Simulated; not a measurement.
**Notes on B2Se3**

```yaml
crystal:
  lattice:
    - [0.00000, 6.41437, 0.00000]
    - [5.56611, -3.20719, 0.00000]
    - [3.60370, 0.00000, -5.97393]
  atoms:
    - { symbol: Se, position: [0.75000, 0.33340, 0.00000] }
    - { symbol: Se, position: [0.58340, 0.33340, 0.50000] }
    - { symbol: Se, position: [0.08330, 0.00000, 0.00000] }
    - { symbol: Se, position: [0.91670, 0.00000, 0.50000] }
    - { symbol: Se, position: [0.41660, 0.66660, 0.00000] }
    - { symbol: Se, position: [0.25000, 0.66660, 0.50000] }
    - { symbol: B, position: [0.45830, 0.08320, 0.87500] }
    - { symbol: B, position: [0.62490, 0.08320, 0.37500] }
    - { symbol: B, position: [0.12500, 0.41660, 0.87500] }
    - { symbol: B, position: [0.29160, 0.41660, 0.37500] }
```

The numbers come from plane-wave PAW DFT: PBE, no spin polarisation, 420 eV, 5×5×4 Γ-centred k points, fermi-dirac occupations (width 0.1 eV). Nothing was relaxed.

- Forces: The largest is on Se3 (and as large on other atoms): 2.29 eV/Å, components (1.74, 1.11, 0.99). It makes 53° with the line to a nearest neighbour, B7 at 2.27 Å.
- Formation energy: 0.22 eV an atom against the elements' usual phases (free molecules for gases, crystals otherwise, with no correction for O₂ or N₂), so at this geometry it isn't bound against them. Relaxing would lower it.
- Electronic structure: The gap is 0.42 eV, direct at the points sampled. A semilocal functional usually gives too small a gap.
- Stress: The pressure is -13.1 GPa (compression positive), so with the atoms held at these fractions the cell would first shrink; the forces are large, so a full relaxation may end otherwise. The principal stresses -14.7, -13.6, -11.0 GPa differ, so its shape would change too.

Origin: a known structure type with other elements, at an estimated volume, so it need not be a known compound. Caveats: atoms or cell far from equilibrium.

The run behind this (10 atoms in its input) needed 3.5 min (wall time) on one thread (processor not recorded). The program was a development build.
